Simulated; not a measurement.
An ordered 6-atom cell of Al3AsN2 on the zincblende lattice, 6 atoms and 34 valence electrons in a cell of about 82 Å³, was run 5 times, each time on 4 threads of Arm Neoverse V2, on a shared host. The times are single readings and vary with the host's load.

| run | k mesh | irreducible k | cutoff (eV) | plane waves | bands | SCF iterations | wall time | peak host memory (GiB) |
| --- | --- | --- | --- | --- | --- | --- | --- | --- |
| relaxation, PBE | 12×12×4 | 69 | 420 | 1685 | 23 | 103 | 35 s | 0.45 |
| relaxation, r2SCAN | 12×12×4 | 69 | 500 | 2047 | 23 | 91 | ? | ? |
| bands, PBE | 12×12×4 | 69 | 420 | 1637 | 22 | 9 | ? | ? |
| single point, r2SCAN | 12×12×4 | 69 | 500 | 2047 | 22 | 10 | 8.8 s | 0.57 |
| single point, PBE+SOC | 12×12×4 | 69 | 420 | 1637 | 44 | 10 | 21 s | 0.9 |

Problem. What time and memory did the runs marked ? need?

Solution.

| run | wall time | peak host memory (GiB) |
| --- | --- | --- |
| bands, PBE | 4.8 s | 0.44 |
| relaxation, r2SCAN | 67 s | 0.59 |

Only the levels marked +SOC include spin-orbit coupling.
